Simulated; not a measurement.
Computed with DFT PBE, scalar-relativistic, plane waves, PAW. Settings: cutoff 420 eV, Γ-centred meshes spaced at most about 0.3 Å⁻¹, and about 0.25 Å⁻¹ or finer for metals (2π included), Gaussian smearing. No spin polarisation.

All energies are static (0 K, no zero-point motion).

Question: Order these relaxed structures of ScInS3 by energy, lowest first, with the energy over the lowest of them.
A.

Space group P4mm (No. 99). a = 4.511 Å, b = 4.511 Å, c = 6.314 Å, α = 90.00°, β = 90.00°, γ = 90.00°
```json
{"atom": "Sc", "site": "1b", "symmetry": "4mm", "x": "0.5000", "y": "0.5000", "z": "0.4771"}
{"atom": "In", "site": "1a", "symmetry": "4mm", "x": "0.0000", "y": "0.0000", "z": "0.0749"}
{"atom": "S", "site": "2c", "symmetry": "2mm.", "x": "0.5000", "y": "0.0000", "z": "0.2770"}
{"atom": "S", "site": "1a", "symmetry": "4mm", "x": "0.0000", "y": "0.0000", "z": "0.6943"}
```

B.

Space group Immm (No. 71). a = 4.558 Å, b = 8.084 Å, c = 11.750 Å, α = 90.00°, β = 90.00°, γ = 90.00°
```tsv
atom	site	symmetry	x	y	z
Sc	2c	mmm	0.5000	0.5000	0.0000
In	2a	mmm	0.0000	0.0000	0.0000
S	4g	m2m	0.0000	0.6710	0.0000
S	2b	mmm	0.5000	0.0000	0.0000
```

C.

Space group R32:H (No. 155). a = 6.573 Å, b = 6.573 Å, c = 10.051 Å, α = 90.00°, β = 90.00°, γ = 120.00°
```json
{"atom": "Sc", "site": "3b", "symmetry": "32", "x": "0.3333", "y": "0.6667", "z": "0.1667"}
{"atom": "In", "site": "3a", "symmetry": "32", "x": "0.0000", "y": "0.0000", "z": "0.0000"}
{"atom": "S", "site": "9e", "symmetry": ".2", "x": "0.3333", "y": "0.2988", "z": "0.1667"}
```

D.

Space group P6/mmm (No. 191). a = 5.285 Å, b = 5.285 Å, c = 5.999 Å, α = 90.00°, β = 90.00°, γ = 120.00°
| atom | site | symmetry | x | y | z |
| --- | --- | --- | --- | --- | --- |
| Sc | 1a | 6/mmm | 0.0000 | 0.0000 | 0.0000 |
| In | 1b | 6/mmm | 0.0000 | 0.0000 | 0.5000 |
| S | 3f | mmm | 0.5000 | 0.0000 | 0.0000 |

Answer: A (0 meV/atom), C (131 meV/atom), B (490 meV/atom), D (604 meV/atom). Counting S atoms around In and Sc (those within 1.25 times the shortest such distance or 1.15 times the sum of covalent radii, 1.27 where that leaves under three; a plus sign parts nearer from farther groups; the shortest distance is added where it exceeds 1.18 times the sum of covalent radii): A has Sc 4, In 5; C has Sc 3, In 6; B has Sc 4, In 2+2; D has Sc 6, In 12 from 4.0 Å. All come from invented guesses. The lowest form computed isn't among them: it has space group Pm (No. 6), 24.1 Å³/atom and lies 129 meV/atom below the best shown.

Weakly bound directions are ill-defined at this level, which has no dispersion term (Immm), and this can change margins and order among such cells. Cells relaxed within their symmetry can be saddle points. Some types were kept out of the candidates beforehand, so the set may lack a known form.
